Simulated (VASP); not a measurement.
# Si12Ni2H (an interface model) in VASP: work function with PBE

Aim: the work function of Si12Ni2H (an interface model) with PBE.

Everything below comes from runs of VASP 6.6.1. Logs are shortened: lines on timing, memory, paths and dates and some standing lists are left out, and cuts for length are marked.

**1. The structure**

The cell holds a interface, 15 atoms: a = 3.867 Å, b = 3.867 Å, c = 29.625 Å, α = 90.00°, β = 90.00°, γ = 120.00°.

The cell was built by a generator and needn't be a form met in nature.

**2. Work function, PBE**

The input, INCAR:

```
SYSTEM = Si12Ni2H
  ALGO = Normal
  DIPOL = 0.5 0.5 0.528
  EDIFF = 1E-6
  ENCUT = 520
  GGA = PE
  IDIPOL = 3
  ISIF = 2
  ISMEAR = 1
  KPAR = 4
  LASPH = .TRUE.
  LCHARG = .TRUE.
  LDIPOL = .TRUE.
  LREAL = .FALSE.
  LVACPOTAV = .TRUE.
  LVHAR = .TRUE.
  LWAVE = .FALSE.
  NELM = 100
  PREC = Accurate
  SIGMA = 0.1
```

The input, KPOINTS:

```
k-points
0
G
  10 10 1
  0 0 0
```

The input, POSCAR:

```
Si12Ni2H                                
1.0
    3.8668983000      0.0000000000      0.0000000000
   -1.9334491000      3.3488322000      0.0000000000
    0.0000000000      0.0000000000     29.6252887400
  Si              Ni              H             
    12     2     1
Direct
     0.0000000000000000    0.0000000000000000    0.2412643155628998
     0.6666669999999968    0.3333330000000032    0.2669767271081794
     0.6666669999999968    0.3333330000000032    0.3468257964509468
     0.3333330000000032    0.6666669999999968    0.3734584010873906
     0.3333330000000032    0.6666669999999968    0.4534291119683678
     1.0000000000000000    0.0000000000000000    0.4799315061736663
     1.0000000000000000    1.0000000000000000    0.5599559997724703
     0.6666669999999968    0.3333330000000032    0.5880061103205417
     0.3333340000000007    0.6666659999999993    0.6595421835498734
     0.6666669999999968    0.3333330000000032    0.7097131723493518
     0.0000000000000000    0.0000000000000000    0.7660721440310487
     0.3333340000000007    0.6666659999999993    0.8120924509832335
     0.0000000000000000    0.0000000000000000    0.6884353567460018
     0.6666669999999968    0.3333330000000032    0.7896367187020090
     1.0000000000000000    1.0000000000000000    0.1904724051940162
```

Potentials or basis: VASP PAW PBE potentials, release 64 (Si, Ni, H).

Command:

```bash
$ cat potpaw_PBE.64/Si/POTCAR potpaw_PBE.64/Ni/POTCAR potpaw_PBE.64/H/POTCAR > POTCAR
$ mpirun -np 4 vasp_std > vasp.out
```

OUTCAR:

```text
SYSTEM = Si12Ni2H
   EDIFF = 1E-6
   ENCUT = 520
   GGA = PE
   ISIF = 2
   ISMEAR = 1
   LASPH = .TRUE.
   LREAL = .FALSE.
   NELM = 100
   PREC = Accurate

 ion  position               nearest neighbor table
   1  0.000  0.000  0.241-  15 1.50   2 2.36   2 2.36   2 2.36
   2  0.667  0.333  0.267-   1 2.36   1 2.36   1 2.36   3 2.37
   3  0.667  0.333  0.347-   2 2.37   4 2.37   4 2.37   4 2.37
   4  0.333  0.667  0.373-   3 2.37   3 2.37   3 2.37   5 2.37
   5  0.333  0.667  0.453-   6 2.37   6 2.37   6 2.37   4 2.37
   6  0.000  0.000  0.480-   5 2.37   5 2.37   5 2.37   7 2.37
   7  0.000  0.000  0.560-   6 2.37   8 2.38   8 2.38   8 2.38
   8  0.667  0.333  0.588-   7 2.38   7 2.38   7 2.38   9 3.08   9 3.08   9 3.08
   9  0.333  0.667  0.660-  13 2.39  13 2.39  13 2.39  10 2.68  10 2.68  10 2.68   8 3.08   8 3.08
                             8 3.08
  10  0.667  0.333  0.710-  13 2.32  13 2.32  13 2.32  14 2.37   9 2.68   9 2.68   9 2.68  11 2.79
                            11 2.79  11 2.79
  11  0.000  0.000  0.766-  13 2.30  14 2.34  14 2.34  14 2.34  12 2.62  12 2.62  12 2.62  10 2.79
                            10 2.79  10 2.79
  12  0.333  0.667  0.812-  14 2.33  14 2.33  14 2.33  11 2.62  11 2.62  11 2.62
  13  0.000  0.000  0.688-  11 2.30  10 2.32  10 2.32  10 2.32   9 2.39   9 2.39   9 2.39
  14  0.667  0.333  0.790-  12 2.33  12 2.33  12 2.33  11 2.34  11 2.34  11 2.34  10 2.37
  15  0.000  0.000  0.190-   1 1.50

  LATTYP: Found a hexagonal cell.
 ALAT       =     3.8668983000
 C/A-ratio  =     7.6612536565

  Lattice vectors:

 A1 = (   3.8668983000,   0.0000000000,   0.0000000000)
 A2 = (  -1.9334491000,   3.3488322000,   0.0000000000)
 A3 = (   0.0000000000,   0.0000000000,  29.6252887400)

Analysis of symmetry for initial positions (statically):
=====================================================================
 Subroutine PRICEL returns:
 Original cell was already a primitive cell.

 Routine SETGRP: Setting up the symmetry group for a
 hexagonal supercell.

 Subroutine GETGRP returns: Found  6 space group operations
 (whereof  6 operations were pure point group operations)
 out of a pool of 24 trial point group operations.

The static configuration has the point symmetry C_3v.

Analysis of symmetry for dynamics (positions and initial velocities):
=====================================================================
 Subroutine PRICEL returns:
 Original cell was already a primitive cell.

 Routine SETGRP: Setting up the symmetry group for a
 hexagonal supercell.

 Subroutine GETGRP returns: Found  6 space group operations
 (whereof  6 operations were pure point group operations)
 out of a pool of 24 trial point group operations.

The dynamic configuration has the point symmetry C_3v.

 Subroutine INISYM returns: Found  6 space group operations
 (whereof  6 operations are pure point group operations),
 and found     1 'primitive' translations

----------------------------------------------------------------------------------------

                                     Primitive cell

  volume of cell :     383.6354

  direct lattice vectors                    reciprocal lattice vectors
     3.866898300  0.000000000  0.000000000     0.258605198  0.149305775  0.000000000
    -1.933449100  3.348832200  0.000000000     0.000000000  0.298611558  0.000000000
     0.000000000  0.000000000 29.625288740     0.000000000  0.000000000  0.033754945

  length of vectors
     3.866898300  3.866898308 29.625288740     0.298611558  0.298611558  0.033754945

  position of ions in fractional coordinates (direct lattice)
     0.000000000  0.000000000  0.241264316
     0.666667000  0.333333000  0.266976727
     0.666667000  0.333333000  0.346825796
     0.333333000  0.666667000  0.373458401
     0.333333000  0.666667000  0.453429112
     0.000000000  0.000000000  0.479931506
     0.000000000  0.000000000  0.559956000
     0.666667000  0.333333000  0.588006110
     0.333334000  0.666666000  0.659542184
[... 44 lines left out ...]
     0.000000000  0.000000000  0.000000000

 Subroutine IBZKPT returns following result:
 ===========================================

 Found     14 irreducible k-points:

 Following reciprocal coordinates:
            Coordinates               Weight
  0.000000  0.000000  0.000000      1.000000
  0.100000 -0.000000  0.000000      6.000000
  0.200000 -0.000000  0.000000      6.000000
  0.300000 -0.000000  0.000000      6.000000
  0.400000 -0.000000  0.000000      6.000000
  0.500000  0.000000  0.000000      3.000000
  0.100000  0.100000  0.000000      6.000000
  0.200000  0.100000  0.000000     12.000000
  0.300000  0.100000  0.000000     12.000000
  0.400000  0.100000  0.000000     12.000000
  0.200000  0.200000  0.000000      6.000000
  0.300000  0.200000  0.000000     12.000000
  0.400000  0.200000  0.000000      6.000000
  0.300000  0.300000  0.000000      6.000000
   k-points           NKPTS =     14   k-points in BZ     NKDIM =     14   number of bands    NBANDS=     42
   number of dos      NEDOS =    301   number of ions     NIONS =     15
   total plane-waves  NPLWV = 201600
   dimension x,y,z NGX =    30 NGY =   30 NGZ =  224
   dimension x,y,z NGXF=    60 NGYF=   60 NGZF=  448
   ions per type =              12   2   1
   NGX,Y,Z   is equivalent  to a cutoff of  12.90, 12.90, 12.57 a.u.
   NGXF,Y,Z  is equivalent  to a cutoff of  25.80, 25.80, 25.14 a.u.
 SYSTEM =  Si12Ni2H
   PREC   = accura    normal or accurate (medium, high low for compatibility)
   ISTART =      0    job   : 0-new  1-cont  2-samecut
   ICHARG =      2    charge: 1-file 2-atom 10-const
   ISPIN  =      1    spin polarized calculation?
   LNONCOLLINEAR =      F non collinear calculations
   LSORBIT =      F    spin-orbit coupling
   LASPH  =      T    aspherical Exc in radial PAW
   ENCUT  =  520.0 eV  38.22 Ry    6.18 a.u.   7.19  7.19 55.08*2*pi/ulx,y,z
   NELM   =    100;   NELMIN=  2; NELMDL= -5     # of ELM steps
   EDIFF  = 0.1E-05   stopping-criterion for ELM
   LREAL  =      F    real-space projection
   EDIFFG = 0.1E-04   stopping-criterion for IOM
   NSW    =      0    number of steps for IOM
   IBRION =     -1    ionic relax: 0-MD 1-quasi-New 2-CG
   NFREE  =      0    steps in history (QN), initial steepest desc. (CG)
   ISIF   =      2    stress and relaxation
   ISYM   =      2    0-nonsym 1-usesym 2-fastsym
   POTIM  = 0.5000    time-step for ionic-motion
   TEBEG  =    0.0;   TEEND  =   0.0 temperature during run
   PSTRESS=    0.0 pullay stress
   NELECT =      69.0000    total number of electrons
   NUPDOWN=      -1.0000    fix difference up-down
   EMIN   =  10.00;   EMAX   =-10.00  energy-range for DOS
   EFERMI =   0.00;   METHOD = LEGACY
   ISMEAR =     1;   SIGMA  =   0.10  broadening in eV -4-tet -1-fermi 0-gaus
   EFERMI_NEDOS =   21; number of points for ismear=-14 and -15
   IALGO  =     38    algorithm
   IMIX   =      4    mixing-type and parameters
     AMIX     =   0.40;   BMIX     =  1.00
     AMIX_MAG =   1.60;   BMIX_MAG =  1.00
  volume/ion in A,a.u.               =      25.58       172.59
  Fermi-wavevector in a.u.,A,eV,Ry     =   0.924099  1.746293 11.618806  0.853958
  Thomas-Fermi vector in A             =   2.049807
   LORBIT       =      0    0 simple, 1 ext, 2 COOP (PROOUT), +10 PAW based schemes
   GGA     = PE    functional components
   LHFCALC =     F    Hartree Fock is set to
   AEXX    =    0.0000 exact exchange contribution
   IVDW    =     0    specifies the selected vdW correction
   LEPSILON=     F    determine dielectric tensor
   LRPA    =     F    only Hartree local field effects (RPA)
 non-spin polarized calculation
 Methfessel and Paxton  Order N= 1 SIGMA  =   0.10
  energy-cutoff  :      520.00
  volume of cell :      383.64
 maximum number of plane-waves:     10373
 NGX is ok and might be reduce to    30
   NGX = 15   NGY = 15   NGZ =111

 dipolmoment           0.000000      0.000000      0.000190 electrons x Angstroem

 number of electron      69.0000009 magnetization

 dipolmoment           0.000000      0.000000     -0.000700 electrons x Angstroem

 Free energy of the ion-electron system (eV)
  ---------------------------------------------------
  ext. energy  EPLUGINS =         0.00000000
  ---------------------------------------------------
  free energy    TOTEN  =       -79.30482934 eV

  energy without entropy =      -79.30570851  energy(sigma->0) =      -79.30512239

 E-fermi :   2.9525     XC(G=0):  -7.0767

 val. band max:        2.9468919925   @ k =   0.0000   0.0000   0.0000
 cond. band min:       2.9579651446   @ k =   0.5000   0.0000   0.0000
 fundamental gap:      0.0110731520
 Fermi energy:         2.9524830636

 k-point     1 :       0.0000    0.0000    0.0000
  band No.  band energies     occupation
      1      -9.8723      2.00000
      2      -8.9011      2.00000
      3      -8.5908      2.00000
      4      -8.1898      2.00000
      5      -7.6834      2.00000
      6      -7.0961      2.00000
[... 619 lines left out ...]
     41       5.8416      0.00000
     42       6.0604      0.00000

------------------------ aborting loop because EDIFF is reached ----------------------------------------

  FORCE on cell =-STRESS in cart. coord.  units (eV):
  Direction    XX          YY          ZZ          XY          YZ          ZX
  --------------------------------------------------------------------------------------
  -------------------------------------------------------------------------------------
  Total       -3.3429838     -3.3429839      0.0401601     -0.0000000      0.0000000     -0.0000000
  in kB      -13.9613085    -13.9613088      0.1677207     -0.0000002      0.0000000     -0.0000000
  external PRESSURE =      -9.2516322 kB  Pullay stress =       0.0000000 kB

 VOLUME and BASIS-vectors are now :
 -----------------------------------------------------------------------------
  energy-cutoff  :      520.00
  volume of cell :      383.64
      direct lattice vectors                 reciprocal lattice vectors
     3.866898300  0.000000000  0.000000000     0.258605198  0.149305775  0.000000000
    -1.933449100  3.348832200  0.000000000     0.000000000  0.298611558  0.000000000
     0.000000000  0.000000000 29.625288740     0.000000000  0.000000000  0.033754945

 POSITION                                       TOTAL-FORCE (eV/Angst)
 -----------------------------------------------------------------------------------
      0.00000      0.00000      7.14753        -0.000000      0.000000     -0.001408
      1.93345      1.11628      7.90926         0.000000     -0.000000      0.003331
      1.93345      1.11628     10.27481        -0.000000     -0.000000     -0.005837
     -0.00000      2.23256     11.06381         0.000000     -0.000000     -0.012695
     -0.00000      2.23256     13.43297         0.000000     -0.000000     -0.007954
      0.00000      0.00000     14.21811         0.000000     -0.000000     -0.001372
      0.00000      0.00000     16.58886        -0.000000      0.000000      0.006270
      1.93345      1.11628     17.41985        -0.000000      0.000000      0.011115
      0.00000      2.23255     19.53913        -0.000000      0.000000     -0.008732
      1.93345      1.11628     21.02546        -0.000000     -0.000000     -0.000668
      0.00000      0.00000     22.69511        -0.000000     -0.000000     -0.003130
      0.00000      2.23255     24.05847         0.000000      0.000000      0.003489
      0.00000      0.00000     20.39510         0.000000      0.000000      0.005085
      1.93345      1.11628     23.39322        -0.000000      0.000000      0.003937
      0.00000      0.00000      5.64280        -0.000000      0.000000      0.008568
 -----------------------------------------------------------------------------------
    total drift:                                0.000043     -0.000025     -0.001225

  FREE ENERGIE OF THE ION-ELECTRON SYSTEM (eV)
  ---------------------------------------------------
  free  energy   TOTEN  =       -79.3048293357 eV

  energy  without entropy=      -79.3057085102  energy(sigma->0) =      -79.30512239

 vacuum level on the upper side and lower side of the slab         7.418         7.428
```

It took 5.5 min on 4 MPI ranks of Intel Xeon Platinum 8259CL at 2.50GHz (Skylake/Cascade Lake), shared host; peak memory 0.56 GiB.

Results:

- Free energy: -79.3048 eV
- Largest force: 0.013 eV/Å
- Band gap on the k mesh: none (metal or under the smearing width)
- Work function of the upper face: 4.47 eV
- Work function of the lower face: 4.48 eV

Forces on the atoms (eV/Å):
```
Si   0.000  0.000 -0.001
Si   0.000  0.000  0.003
Si   0.000  0.000 -0.006
Si   0.000  0.000 -0.013
Si   0.000  0.000 -0.008
Si   0.000  0.000 -0.001
Si   0.000  0.000  0.006
Si   0.000  0.000  0.011
Si   0.000  0.000 -0.009
Si   0.000  0.000 -0.001
Si   0.000  0.000 -0.003
Si   0.000  0.000  0.003
Ni   0.000  0.000  0.005
Ni   0.000  0.000  0.004
H    0.000  0.000  0.009
```

Levels at points of the mesh, in eV from the Fermi level:
| k point | band 31 | band 32 | band 33 | band 34 | band 35 | band 36 | band 37 | band 38 | band 39 | band 40 |
| --- | --- | --- | --- | --- | --- | --- | --- | --- | --- | --- |
| (0.00, 0.00, 0.00) | -0.01 | -0.01 | 0.43 | 1.23 | 1.38 | 1.38 | 1.39 | 1.58 | 1.71 | 2.00 |
| (0.50, 0.00, 0.00) | -1.77 | -1.69 | -1.49 | -1.47 | -1.10 | 0.01 | 0.57 | 0.76 | 0.98 | 1.44 |

Spin polarisation is off, so any magnetic state and its effect on volume and gap are missing.
